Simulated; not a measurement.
**ZrAu₂: start and end of a relaxation**

The cell of ZrAu₂ is invented: close-packed layers stacked ABC (P-3m1, No. 164) (elements of the layers in order: Au Au Zr). The dimensions are guesses.

start.cif

```cif
data_structure
_symmetry_space_group_name_H-M 'P 1'
_symmetry_Int_Tables_number 1
_cell_length_a 3.0787
_cell_length_b 3.0787
_cell_length_c 7.0533
_cell_angle_alpha 90.000
_cell_angle_beta 90.000
_cell_angle_gamma 120.000
_cell_volume 57.90
loop_
_atom_site_label
_atom_site_type_symbol
_atom_site_fract_x
_atom_site_fract_y
_atom_site_fract_z
_atom_site_occupancy
Zr1 Zr 0.00000 0.00000 0.50000 1
Au1 Au 0.33333 0.66667 0.84554 1
Au2 Au 0.66667 0.33333 0.15446 1
```

Level of theory: DFT PBE, scalar-relativistic, plane waves, PAW. Cutoff 420 eV, Gaussian smearing, Γ-centred meshes. Cell and atoms relax first on a coarse mesh and then on a finer one. In between, the cell is made exact in the group found at 0.06 Å. In metals the finer mesh still leaves noise of several meV/atom or more. The steps can't lower the symmetry of their start. No spin polarisation.

end.cif

```cif
data_structure
_symmetry_space_group_name_H-M 'P 1'
_symmetry_Int_Tables_number 1
_cell_length_a 3.2259
_cell_length_b 3.2259
_cell_length_c 6.7386
_cell_angle_alpha 90.000
_cell_angle_beta 90.000
_cell_angle_gamma 120.000
_cell_volume 60.73
loop_
_atom_site_label
_atom_site_type_symbol
_atom_site_fract_x
_atom_site_fract_y
_atom_site_fract_z
_atom_site_occupancy
Zr1 Zr 0.00000 0.00000 0.50000 1
Au1 Au 0.33333 0.66667 0.82953 1
Au2 Au 0.66667 0.33333 0.17047 1
```

The symmetry stays P-3m1 (No. 164). The end has the cadmium iodide type. The volume per atom grows by 4.9 %, from 19.3 to 20.2 Å³. The shortest distance goes from 2.81 Å (Au–Au) to 2.90 Å (Zr–Au).

For ZrAu₂, the volume per atom is 20.24 Å³ and the density is 13.27 g/cm³. The energy over the elements is −0.26 eV/atom and the gap on the 18×18×8 mesh of the 3-atom cell is 0 eV (a metal).

The zero of energy is the elements' standard structures at the same level; no fitted shifts are applied. It lies below the elements, which doesn't yet make it stable against other compounds or structures.

The last run used Gaussian smearing of 0.10 eV. These runs have no spin–orbit coupling, which can matter for Au. A structure relaxed within its symmetry needn't be a true minimum. In all, the 3 runs took 2.1 min on 1 thread of AMD EPYC 7R43 64-Core Processor (Zen 3) (shared host).
